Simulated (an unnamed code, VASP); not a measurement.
## Two plane-wave programs on Ca2Se

```xyz
3
Lattice="2.8807 0.0000 0.0000 -1.4403 2.4947 0.0000 0.0000 0.0000 14.1792" Properties=species:S:1:pos:R:3 pbc="T T T"
Ca    0.0000    1.6632   12.7308
Ca    0.0000    1.6632    1.4483
Se    0.0000    0.0000    0.0000
```

Change from the starting cell: species swapped into the Te2Mo type (P-6m2, No. 187).

Alike in both runs: task relaxation of cell and atoms; functional PBE; k mesh 6 × 6 × 2; occupations gaussian, width 0.1 eV; no spin polarisation.

```csv
,VASP,unnamed code
version,VASP 6.6.1,unnamed code
potentials or method,"VASP PAW PBE potentials, release 64 (Ca_sv, Se)","scalar-relativistic, plane waves, PAW"
plane-wave cutoff (eV),600,420
valence electrons in the cell,26,36
```

|  | VASP | unnamed code | unnamed code less VASP |
| --- | --- | --- | --- |
| gap on the k mesh at the Fermi level, each at its own relaxed structure (eV) | none | none | - |
| relaxed volume (Å³/atom) | 68.67 | 33.49 | -35.174 |
| relaxed cell length with the largest relative difference (Å) | 14.896 | 7.252 | -7.6444 |
| energy change over the relaxation (meV/atom) | -4691 | -4890 | -199.5 |

A gap of «none» marks a metal or a gap that the smearing closes. One of these differences is far larger than is usual between the two programs; its cause wasn't traced. The two sets of potentials don't hold the same shells in valence.

Caveats: the k mesh is coarse (spacing up to 0.42 Å⁻¹), so the values aren't converged; the volume moved by over 15 % (VASP).

Run times:

- unnamed code: 61 s of wall time on 1 thread of an Intel Xeon Platinum 8488C (Sapphire Rapids), started by `dft run input.yaml --threads 1 --pin off --max-ram 2560MiB --backend cpu --events-out ev --progress --plain --runs-dir out`.

Each run was timed once on a host shared with other jobs, which can slow it. The unnamed code's time covers its whole relaxation, of 26 steps. The unnamed code was a development build. These times show the scale of the cost.
